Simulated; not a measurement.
**What hybrid functionals make of BaCeO₃**

```cif
data_structure
_symmetry_space_group_name_H-M 'Pm-3m'
_symmetry_Int_Tables_number 221
_cell_length_a 4.3770
_cell_length_b 4.3770
_cell_length_c 4.3770
_cell_angle_alpha 90.000
_cell_angle_beta 90.000
_cell_angle_gamma 90.000
_cell_volume 83.85
loop_
_atom_site_label
_atom_site_type_symbol
_atom_site_symmetry_multiplicity
_atom_site_Wyckoff_symbol
_atom_site_fract_x
_atom_site_fract_y
_atom_site_fract_z
_atom_site_occupancy
Ba1 Ba 1 a 0.00000 0.00000 0.00000 1
Ce1 Ce 1 b 0.50000 0.50000 0.50000 1
O1 O 3 c 0.00000 0.50000 0.50000 1
```

All runs: unnamed code, plane waves and PAW, scalar-relativistic (no spin–orbit coupling), 4×4×4 k-mesh, Gaussian smearing of 0.05 eV, no spin polarisation. Semilocal reference PBE: gap 2.39 eV, pressure 7.9 GPa. The hybrids carry no U.

Task: Order these functionals by the gap that they give, smallest first.
A. PBE0-type hybrid with an exact-exchange fraction of 0.1
B. PBE0-type hybrid with an exact-exchange fraction of 0.15
C. CAM-B3LYP
D. PBE0-type hybrid with an exact-exchange fraction taken as 1/ε∞
E. B3LYP

Result: A (3.52 eV), B (4.07 eV), D (4.48 eV), E (4.60 eV), C (7.58 eV).

Task: What are the full results?

Result: 
```csv
functional,gap,pressure (GPa),cutoff (eV),core-seconds
PBE0-type hybrid with an exact-exchange fraction of 0.1,3.52 eV,6.4,420,57
PBE0-type hybrid with an exact-exchange fraction of 0.15,4.07 eV,5.7,420,58
PBE0-type hybrid with an exact-exchange fraction taken as 1/ε∞,4.48 eV,5.2,420,93
B3LYP,4.60 eV,9.0,420,65
CAM-B3LYP,7.58 eV,6.4,420,73
```

In the PBE0 form the gap grows almost linearly with the exact-exchange fraction, by 1.11 eV for each tenth. The dielectric-dependent PBE0 form takes the fraction 0.189 = 1/ε∞, that is ε∞ = 5.3. On shared hosts the hybrid runs at the reference's cutoff took roughly 21 to 34 times the core time of the semilocal one on the same mesh, with some more bands.

Caveats: at least one run has a pressure over 8 GPa or diagonal stresses over 5 GPa apart; core times come from shared hosts and scatter; functionals with much or all of the long-range exchange (Hartree–Fock, LC-wPBE, CAM-B3LYP) overshoot the gaps of most solids, bar the widest; gaps are read on a coarse mesh; stress loosely converged; the cell was built on a prototype listed for this compound, which may not be its ambient form.

The gap follows the amount and range of exact exchange far more than the semilocal part of the functional. B3LYP, with a fraction close to the dielectric-dependent one, lands near the PBE0-type line at 4.60 eV, while CAM-B3LYP, which keeps much more exchange at long range, jumps to 7.58 eV. In formal terms BaCeO₃ holds Ce⁴⁺ with an empty 4f shell, so the lowest excitations are expected to carry charge from O 2p to Ce. The spread probably arises because exact exchange lowers the filled oxygen states against the empty cerium ones, and does so too strongly where it exceeds what the crystal's screening leaves.

The positive pressures suggest that every functional here would prefer a larger cell, so the gaps belong to a somewhat compressed lattice rather than to each functional's own equilibrium. Gaps alone don't show whether the conduction-band edge stays Ce 4f or passes to the more dispersive 5d states as the exchange grows.

Hardware used for the timed runs behind this: 8 threads of Arm Neoverse V2. The machines were shared with other jobs. The program was a development build.
